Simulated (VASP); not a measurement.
# EuO (Fm-3m) in VASP: single point with PBE

Aim: the single point of EuO with PBE.

All numbers are computed with VASP 6.6.1; they aren't measurements. Logs are shortened: lines on timing, memory, paths and dates and some standing lists are left out, and cuts for length are marked.

**What was measured.**

A printed reference work, monograph reports, for a bulk crystal of EuO at 300 K: band gap 1.115 eV (optical).

How close the calculation comes is told below.

## Step 1: The cell of the first run

It takes space group Fm-3m (No. 225, cubic). Conventional cell: a = 5.061 Å, b = 5.061 Å, c = 5.061 Å, α = 90.00°, β = 90.00°, γ = 90.00°. Eu (site symmetry m-3m) has 6 O at 2.53 Å within 3.3 Å. Within 3.3 Å of O (site symmetry m-3m) lie 6 Eu at 2.53 Å.

## Step 2: Single point, PBE, collinear spin, antiferromagnetic start

Contents of INCAR:

```
SYSTEM = EuO
  PREC = Accurate
  ENCUT = 600
  EDIFF = 1E-6
  ISMEAR = 0
  SIGMA = 0.05
  LREAL = .FALSE.
  LASPH = .TRUE.
  NELM = 200
  ALGO = Normal
  ISIF = 2
  LWAVE = .FALSE.
  LCHARG = .FALSE.
  ISPIN = 2
  MAGMOM = 7 -7 0 0
  LORBIT = 11
  LMAXMIX = 6
  GGA = PE
  NBANDS = 35
  GGA_COMPAT = .FALSE.
```

Contents of KPOINTS:

```
Automatic mesh
0
G
  8 8 6
  0 0 0
```

Contents of POSCAR:

```
EuO
1.0
    0.0000000000      2.5302957997     -2.5302957997
    0.0000000000      2.5302957997      2.5302957997
    5.0605915994      0.0000000000      0.0000000000
Eu O
2 2
Direct
    0.0000000000      0.0000000000      0.0000000000
    0.5000000000      0.5000000000      0.5000000000
    0.0000000000      1.0000000000      0.5000000000
    0.5000000000      1.5000000000      1.0000000000
```

Potentials or basis: VASP PAW PBE potentials, release 64 (Eu, O).

Run with:

```console
> cat potpaw_PBE.64/Eu/POTCAR potpaw_PBE.64/O/POTCAR > POTCAR
> mpirun -np 1 vasp_std > vasp.out
```

OUTCAR:

```text
SYSTEM = EuO
   PREC = Accurate
   ENCUT = 600
   EDIFF = 1E-6
   ISMEAR = 0
   LREAL = .FALSE.
   LASPH = .TRUE.
   NELM = 200
   ISIF = 2
   ISPIN = 2
   LORBIT = 11
   GGA = PE

 ion  position               nearest neighbor table
   1  0.000  0.000  0.000-   3 2.53   4 2.53   3 2.53   4 2.53   4 2.53   4 2.53
   2  0.500  0.500  0.500-   3 2.53   4 2.53   4 2.53   3 2.53   3 2.53   3 2.53
   3  0.000  0.000  0.500-   1 2.53   2 2.53   1 2.53   2 2.53   2 2.53   2 2.53
   4  0.500  0.500  0.000-   1 2.53   2 2.53   2 2.53   1 2.53   1 2.53   1 2.53

  LATTYP: Found a simple tetragonal cell.
 ALAT       =     3.5783786368
 C/A-ratio  =     1.4142135624

  Lattice vectors:

 A1 = (   0.0000000000,   2.5302957997,  -2.5302957997)
 A2 = (   0.0000000000,   2.5302957997,   2.5302957997)
 A3 = (   5.0605915994,   0.0000000000,   0.0000000000)

Analysis of symmetry for initial positions (statically):
=====================================================================
 Subroutine PRICEL returns following result:

  LATTYP: Found a face centered cubic cell.
 ALAT       =     5.0605915994

  Lattice vectors:

 A1 = (  -2.5302957997,  -2.5302957997,   0.0000000000)
 A2 = (  -2.5302957997,   0.0000000000,  -2.5302957997)
 A3 = (   0.0000000000,  -2.5302957997,  -2.5302957997)

   2 primitive cells build up your supercell.

 Routine SETGRP: Setting up the symmetry group for a
 simple tetragonal supercell.

 Subroutine GETGRP returns: Found 16 space group operations
 (whereof 16 operations were pure point group operations)
 out of a pool of 16 trial point group operations.

The static configuration has the point symmetry D_4h.

Analysis of symmetry for dynamics (positions and initial velocities):
=====================================================================
 Subroutine PRICEL returns following result:

  LATTYP: Found a face centered cubic cell.
 ALAT       =     5.0605915994

  Lattice vectors:

 A1 = (  -2.5302957997,  -2.5302957997,   0.0000000000)
 A2 = (  -2.5302957997,   0.0000000000,  -2.5302957997)
 A3 = (   0.0000000000,  -2.5302957997,  -2.5302957997)

   2 primitive cells build up your supercell.

 Routine SETGRP: Setting up the symmetry group for a
 simple tetragonal supercell.

 Subroutine GETGRP returns: Found 16 space group operations
 (whereof 16 operations were pure point group operations)
 out of a pool of 16 trial point group operations.

The dynamic configuration has the point symmetry D_4h.

Analysis of structural, dynamic, and magnetic symmetry:
=====================================================================
 Subroutine PRICEL returns following result:

  LATTYP: Found a face centered cubic cell.
 ALAT       =     5.0605915994

  Lattice vectors:

 A1 = (  -2.5302957997,  -2.5302957997,   0.0000000000)
 A2 = (  -2.5302957997,   0.0000000000,  -2.5302957997)
 A3 = (   0.0000000000,  -2.5302957997,  -2.5302957997)

   2 primitive cells build up your supercell.

 Routine SETGRP: Setting up the symmetry group for a
 simple tetragonal supercell.

 Subroutine GETGRP returns: Found 16 space group operations
 (whereof 16 operations were pure point group operations)
 out of a pool of 16 trial point group operations.

The overall configuration has the point symmetry D_4h.

 Subroutine INISYM returns: Found 16 space group operations
 (whereof 16 operations are pure point group operations),
 and found     2 'primitive' translations

----------------------------------------------------------------------------------------

                                     Primitive cell

  volume of cell :      32.3999

  direct lattice vectors                    reciprocal lattice vectors
    -2.530295800 -2.530295800  0.000000000    -0.197605355 -0.197605355  0.197605355
    -2.530295800  0.000000000 -2.530295800    -0.197605355  0.197605355 -0.197605355
     0.000000000 -2.530295800 -2.530295800     0.197605355 -0.197605355 -0.197605355

  length of vectors
     3.578378637  3.578378637  3.578378637     0.342262515  0.342262515  0.342262515

  position of ions in fractional coordinates (direct lattice)
     0.000000000  0.000000000  0.000000000
     0.500000000  0.500000000  0.500000000

  ion indices of the primitive-cell ions
   primitive index   ion index
                 1           1
                 2           3

----------------------------------------------------------------------------------------

 KPOINTS: Automatic mesh

Automatic generation of k-mesh.
 Grid dimensions read from file:
 generate k-points for:    8    8    6

 Generating k-lattice:

  Cartesian coordinates                     Fractional coordinates (reciprocal lattice)
     0.000000000  0.024700669 -0.024700669     0.125000000  0.000000000  0.000000000
     0.000000000  0.024700669  0.024700669     0.000000000  0.125000000  0.000000000
     0.032934226  0.000000000  0.000000000     0.000000000  0.000000000  0.166666667

  Length of vectors
     0.034932022  0.034932022  0.032934226

  Shift w.r.t. Gamma in fractional coordinates (k-lattice)
     0.000000000  0.000000000  0.000000000

 Subroutine IBZKPT returns following result:
 ===========================================

 Found     60 irreducible k-points:

 Following reciprocal coordinates:
            Coordinates               Weight
  0.000000  0.000000  0.000000      1.000000
  0.125000  0.000000  0.000000      4.000000
  0.250000  0.000000  0.000000      4.000000
  0.375000  0.000000  0.000000      4.000000
  0.500000  0.000000  0.000000      2.000000
  0.125000  0.125000  0.000000      4.000000
[... 16 lines left out ...]
  0.375000  0.125000  0.166667     16.000000
  0.500000  0.125000  0.166667      8.000000
 [... further k-points ...]
   k-points           NKPTS =     60   k-points in BZ     NKDIM =     60   number of bands    NBANDS=     35
   number of dos      NEDOS =    301   number of ions     NIONS =      4
   total plane-waves  NPLWV =  36000
   dimension x,y,z NGX =    30 NGY =   30 NGZ =   40
   dimension x,y,z NGXF=    60 NGYF=   60 NGZF=   80
   ions per type =               2   2
   NGX,Y,Z   is equivalent  to a cutoff of  13.94, 13.94, 13.14 a.u.
   NGXF,Y,Z  is equivalent  to a cutoff of  27.88, 27.88, 26.28 a.u.
 SYSTEM =  EuO
   PREC   = accura    normal or accurate (medium, high low for compatibility)
   ISTART =      0    job   : 0-new  1-cont  2-samecut
   ICHARG =      2    charge: 1-file 2-atom 10-const
   ISPIN  =      2    spin polarized calculation?
   LNONCOLLINEAR =      F non collinear calculations
   LSORBIT =      F    spin-orbit coupling
   LASPH  =      T    aspherical Exc in radial PAW
   ENCUT  =  600.0 eV  44.10 Ry    6.64 a.u.   7.15  7.15 10.11*2*pi/ulx,y,z
   NELM   =    200;   NELMIN=  2; NELMDL= -5     # of ELM steps
   EDIFF  = 0.1E-05   stopping-criterion for ELM
   LREAL  =      F    real-space projection
   EDIFFG = 0.1E-04   stopping-criterion for IOM
   NSW    =      0    number of steps for IOM
   IBRION =     -1    ionic relax: 0-MD 1-quasi-New 2-CG
   NFREE  =      0    steps in history (QN), initial steepest desc. (CG)
   ISIF   =      2    stress and relaxation
   ISYM   =      2    0-nonsym 1-usesym 2-fastsym
   POTIM  = 0.5000    time-step for ionic-motion
   TEBEG  =    0.0;   TEEND  =   0.0 temperature during run
   PSTRESS=    0.0 pullay stress
   NELECT =      46.0000    total number of electrons
   NUPDOWN=      -1.0000    fix difference up-down
   EMIN   =  10.00;   EMAX   =-10.00  energy-range for DOS
   EFERMI =   0.00;   METHOD = LEGACY
   ISMEAR =     0;   SIGMA  =   0.05  broadening in eV -4-tet -1-fermi 0-gaus
   EFERMI_NEDOS =   21; number of points for ismear=-14 and -15
   IALGO  =     38    algorithm
   IMIX   =      4    mixing-type and parameters
     AMIX     =   0.40;   BMIX     =  1.00
     AMIX_MAG =   1.60;   BMIX_MAG =  1.00
  volume/ion in A,a.u.               =      16.20       109.32
  Fermi-wavevector in a.u.,A,eV,Ry     =   1.460392  2.759741 29.017760  2.132745
  Thomas-Fermi vector in A             =   2.576847
   LORBIT       =     11    0 simple, 1 ext, 2 COOP (PROOUT), +10 PAW based schemes
   GGA     = PE    functional components
   LHFCALC =     F    Hartree Fock is set to
   AEXX    =    0.0000 exact exchange contribution
   IVDW    =     0    specifies the selected vdW correction
   LEPSILON=     F    determine dielectric tensor
   LRPA    =     F    only Hartree local field effects (RPA)
 spin polarized calculation
 Gauss-broadening in eV      SIGMA  =   0.05
  energy-cutoff  :      600.00
  volume of cell :       64.80
 maximum number of plane-waves:      2212
 NGX is ok and might be reduce to    30

 number of electron      46.0000008 magnetization      -0.0000000

 number of electron      46.0000008 magnetization       0.0000000

 Free energy of the ion-electron system (eV)
  ---------------------------------------------------
  ext. energy  EPLUGINS =         0.00000000
  ---------------------------------------------------
  free energy    TOTEN  =       -44.01146494 eV

  energy without entropy =      -44.00893301  energy(sigma->0) =      -44.01019897

 E-fermi :   4.9097     XC(G=0): -11.1521

 val. band max:        4.9009974534   @ k =   0.1250   0.0000   0.0000
 cond. band min:       4.9130488823   @ k =   0.5000   0.5000   0.1667
 fundamental gap:      0.0120514289
 Fermi energy:         4.9097277090

 spin component 1

 k-point     1 :       0.0000    0.0000    0.0000
  band No.  band energies     occupation
      1     -36.4139      1.00000
      2     -33.4065      1.00000
      3     -15.4382      1.00000
      4     -15.0441      1.00000
      5     -15.0441      1.00000
      6     -13.9605      1.00000
[... 27 lines left out ...]
     34       9.5614      0.00000
     35       9.6303      0.00000

 k-point     2 :       0.1250    0.0000    0.0000
  band No.  band energies     occupation
      1     -36.4079      1.00000
      2     -33.3995      1.00000
      3     -15.4123      1.00000
      4     -15.3725      1.00000
      5     -15.0271      1.00000
      6     -14.2786      1.00000
[... 27 lines left out ...]
     34       9.5301      0.00000
     35       9.6248      0.00000
[... 796 lines left out ...]
     34       9.6713      0.00000
     35       9.9982      0.00000

 k-point    24 :       0.5000    0.1250    0.1667
  band No.  band energies     occupation
      1     -36.3673      1.00000
      2     -33.3512      1.00000
      3     -16.3509      1.00000
      4     -15.7297      1.00000
      5     -15.0311      1.00000
      6     -14.6539      1.00000
[... 27 lines left out ...]
     34       9.6712      0.00000
     35      10.2775      0.00000

 [... further k-points ...]

 spin component 2

 k-point     1 :       0.0000    0.0000    0.0000
  band No.  band energies     occupation
      1     -36.4139      1.00000
      2     -33.4065      1.00000
      3     -15.4382      1.00000
      4     -15.0441      1.00000
      5     -15.0441      1.00000
      6     -13.9605      1.00000
[... 27 lines left out ...]
     34       9.5665      0.00000
     35       9.6300      0.00000

 k-point     2 :       0.1250    0.0000    0.0000
  band No.  band energies     occupation
      1     -36.4079      1.00000
      2     -33.3995      1.00000
      3     -15.4123      1.00000
      4     -15.3725      1.00000
      5     -15.0271      1.00000
      6     -14.2786      1.00000
[... 27 lines left out ...]
     34       9.5290      0.00000
     35       9.6195      0.00000
[... 796 lines left out ...]
     34       9.6717      0.00000
     35      10.0462      0.00000

 k-point    24 :       0.5000    0.1250    0.1667
  band No.  band energies     occupation
      1     -36.3673      1.00000
      2     -33.3512      1.00000
      3     -16.3509      1.00000
      4     -15.7297      1.00000
      5     -15.0311      1.00000
      6     -14.6539      1.00000
[... 27 lines left out ...]
     34       9.6712      0.00000
     35      10.1998      0.00000

 [... further k-points ...]

------------------------ aborting loop because EDIFF is reached ----------------------------------------

  FORCE on cell =-STRESS in cart. coord.  units (eV):
  Direction    XX          YY          ZZ          XY          YZ          ZX
  --------------------------------------------------------------------------------------
  -------------------------------------------------------------------------------------
  Total       -0.0466127     -0.4543534     -0.4543534      0.0000000      0.0000000     -0.0000000
  in kB       -1.1525011    -11.2338989    -11.2338989      0.0000000      0.0000000     -0.0000000
  external PRESSURE =      -7.8734330 kB  Pullay stress =       0.0000000 kB

 VOLUME and BASIS-vectors are now :
 -----------------------------------------------------------------------------
  energy-cutoff  :      600.00
  volume of cell :       64.80
      direct lattice vectors                 reciprocal lattice vectors
     0.000000000  2.530295800 -2.530295800     0.000000000  0.197605355 -0.197605355
     0.000000000  2.530295800  2.530295800     0.000000000  0.197605355  0.197605355
     5.060591599  0.000000000  0.000000000     0.197605355  0.000000000  0.000000000

 POSITION                                       TOTAL-FORCE (eV/Angst)
 -----------------------------------------------------------------------------------
      0.00000      0.00000      0.00000        -0.000000     -0.000000     -0.000000
      2.53030      2.53030      0.00000        -0.000000     -0.000000     -0.000000
      2.53030      0.00000      0.00000         0.000000      0.000000      0.000000
      0.00000      2.53030      0.00000         0.000000      0.000000      0.000000
 -----------------------------------------------------------------------------------
    total drift:                               -0.000000      0.000000      0.000000

  FREE ENERGIE OF THE ION-ELECTRON SYSTEM (eV)
  ---------------------------------------------------
  free  energy   TOTEN  =       -44.0114649433 eV

  energy  without entropy=      -44.0089330051  energy(sigma->0) =      -44.01019897

 total charge

# of ion       s       p       d       f       tot
--------------------------------------------------
    1        2.032   5.768   0.425   6.597  14.822
    2        2.032   5.768   0.425   6.597  14.822
    3        1.552   3.410   0.000   0.000   4.962
    4        1.552   3.410   0.000   0.000   4.962
--------------------------------------------------
tot          7.169  18.355   0.850  13.194  39.568

 magnetization (x)

# of ion       s       p       d       f       tot
--------------------------------------------------
    1       -0.014  -0.110   0.069   6.528   6.473
    2        0.014   0.110  -0.069  -6.528  -6.473
    3        0.002   0.036   0.000   0.000   0.038
    4       -0.002  -0.036   0.000   0.000  -0.038
--------------------------------------------------
tot          0.000   0.000   0.000   0.000   0.000
```

Wall time 12 min (1 thread of Oxide Virtual Turin-like, shared host); peak memory 0.37 GiB.

What came out:

```
Free energy                                           : -44.0115 eV
Pressure                                              : -0.8 GPa
Band gap on the k mesh                                : zero (filled and empty bands overlap)
Net moment                                            : 0.00 μB per cell
Site moments                                          : Eu +6.47, -6.47; O +0.04, -0.04 μB
Valence electrons inside the program's atomic spheres : Eu 14.82; O 4.96
```

Stress tensor (GPa, compression positive):
```
-0.12  0.00  0.00
 0.00 -1.12  0.00
 0.00  0.00 -1.12
```

Caveat: spin-orbit coupling is left out, which moves the levels of the heavy elements; semilocal functionals describe open f shells poorly, which spoils levels, moments and volumes. The state reached can hang on the start; a lower one may exist.

## Step 3: Against experiment

Step 2. Against the measured gap of EuO, 1.115 eV (optical; 300 K; a printed reference work, monograph), the calculated 0.00 eV is off by -1.11 eV. So large a miss can be the level of theory's own, or it may mean another phase, state or a wrong row. Spin-orbit coupling on Eu is left out. The value is that of PBE on a finite k mesh, which can miss the band edges, without temperature or zero-point motion. Semilocal functionals fall short of measured gaps as a rule.
